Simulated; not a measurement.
input.yaml

```yaml
crystal:
  lattice:
    - [2.6624926599, 0.0, 0.0]
    - [0.0, 2.6624926599, 0.0]
    - [0.0, 0.0, 2.6624926599]
  atoms:
    - { symbol: Nb, position: [0.0, 0.0, 0.0] }
hamiltonian:
  xc: rpbe
  pseudopotentials:
    kind: paw
    paw:
      Nb: "pseudopotentials/Nb.paw"
basis:
  ecutwfc: 420
  fft_grid_basis: typed
kpoints:
  mp_grid: { grid: [13, 13, 13], shift: [0, 0, 0] }
magnetization:
  spin_polarized: false
scf:
  occupations: { method: fermi_dirac, width: 0.1 }
  lower_state_search: "off"
output:
  stress: true
```

Terminal output

```
Engine: dft, x86_64-unknown-linux-gnu
Pseudopotentials: kind: paw
Pseudopotential: Nb, paw, valence charge 13, recommended cutoff 420 eV (normal) 
Functional definition: RPBE
  parameter kappa = 0.804
  parameter beta = 0.06672455060314922
  exchange = rpbe_x(kappa = kappa, mu = beta*pi^2/3)
  correlation = pbe_c(beta = beta)
Crystal: 1 atoms, lattice volume = 18.874 Å³
Basis set: ecut = 420 eV, 365 PW (Γ)
Bands: 11, of which v1, the nominal top of the filled ones, is band 7 counted from 1 (6 counted from 0)
Symmetry: 48 space group operations
Space group: Pm-3m (ITA 221), of the structure as read, at distance tolerance 2.7e-5 Å
k-points: 84 of 2197
Non-local potential: Nb, projectors of the file, l = 0: 3, l = 1: 2, l = 2: 2, l = 3: 1
PAW form: soft (Blöchl's): semilocal exchange-correlation on the pseudo side does not see the compensation charge
PAW frozen core: Nb, regenerated for the run's functional, and the local potential with it (the file was generated under x = pbe(κ = 0.804, μ = 0.2195149727645171), c = pbe(β = 0.06672455060314922))
PAW one-centre angular grid: Nb, 590 points (default); XC on 64 Gauss nodes
Initial density: superposition of atomic densities (neutral atoms: chi_scale 0, normalization atom), corrected by the library's trained network
Initial wavefunctions: pseudopotential atomic-orbital guess
Functional: x = rpbe, c = pbe(β = 0.06672455060314922)
SCF iter   1: F=—  HF=-4558.177740 eV  |F-HF|=—  |Δ(HF+E_count)|=         —  Δρ=3.99e-3  dr2=8.11e-4  ethr=1.77e-3  ⟨swp⟩=5.0  Hψ=5435  notcnv=0
SCF iter   2: F=—  HF=-4558.178024 eV  |F-HF|=—  |Δ(HF+E_count)|=   2.84e-4  Δρ=2.32e-3  dr2=2.76e-4  ethr=6.24e-6  ⟨swp⟩=1.8  Hψ=1764  notcnv=0
SCF iter   3: F=—  HF=-4558.178227 eV  |F-HF|=—  |Δ(HF+E_count)|=   2.03e-4  Δρ=1.43e-4  dr2=1.08e-6  ethr=2.12e-6  ⟨swp⟩=2.3  Hψ=1139  notcnv=0
SCF iter   4: F=—  HF=-4558.178229 eV  |F-HF|=—  |Δ(HF+E_count)|=   1.55e-6  Δρ=2.29e-5  dr2=4.43e-8  ethr=8.32e-9  ⟨swp⟩=2.2  Hψ=1471  notcnv=0
iter 5 did not close the SCF: its close was put off for the readings that it lacked (scf_convergence_deferred on its scf_iter line)
SCF iter   5: F=-4558.178229 eV  HF=-4558.178229 eV  |F-HF|=5.35e-9  |Δ(HF+E_count)|=   5.03e-8  Δρ=6.50e-6  dr2=8.02e-9  ethr=3.41e-10  ⟨swp⟩=2.0  Hψ=1486  notcnv=0
SCF iter   6: F=-4558.178229 eV  HF=-4558.178229 eV  |F-HF|=5.64e-11  |Δ(HF+E_count)|=   2.23e-9  Δρ=1.18e-6  dr2=1.15e-10  ethr=6.17e-11  ⟨swp⟩=1.6  Hψ=2787  notcnv=0
SCF 1 converged in 6 iterations: F = -4558.178229 eV  dr2 = 1.15e-10
SCF converged after 6 iterations
Free energy (F): -4558.178229 eV
Harris-Foulkes:  -4558.178229 eV  (|F-HF|=5.64e-11)
Internal energy: -4558.149130 eV  (E = F + TS)
E sigma→0 (E₀):  -4558.163680 eV
Entropy (-TS):   -0.029098 eV (-29.098 meV/atom)
Fermi energy:    17.057119 eV
--- Per-component energies (eV) ---
  E_band       = -79.810467
  E_kinetic    = 397.138914
  E_local      = -768.850784  (includes V_loc(G=0)·N_el)
  E_nonlocal   = 121.080192
  E_hartree    = 245.985542
  E_xc         = -176.013550
  E_vxc        = -213.297151  (∫ρ·V_xc dr)
  E_paw        = -3080.746961  (= ΣΔE_a)
  E_vpaw       = -107.852518  (= ΣTr[D̂ρ^β])
  E_aug_tail   = 0.000007  (compensation charges beyond the density's cutoff)
  E_ewald      = -1296.656561
  E_core_change = -0.085928  (= ΣΔE_core)
  E_smearing   = -0.029098  (= −TS)
  E_closure    = -0.000000  (closes the sum)
  Σ components = -4558.178229   (vs F -4558.178229, Δ=0.00e0)
--- Stress (GPa, compression-positive) ---
       11.775804      -0.000000       0.000000
       -0.000000      11.775804       0.000000
        0.000000       0.000000      11.775804
  P = ⅓ Tr σ = 11.7758 GPa (117.758 kbar)
```

Cost: the RPBE equation of state behind this needed 0.55 s (wall time) on 2 threads (processor not recorded). The program was a development build.
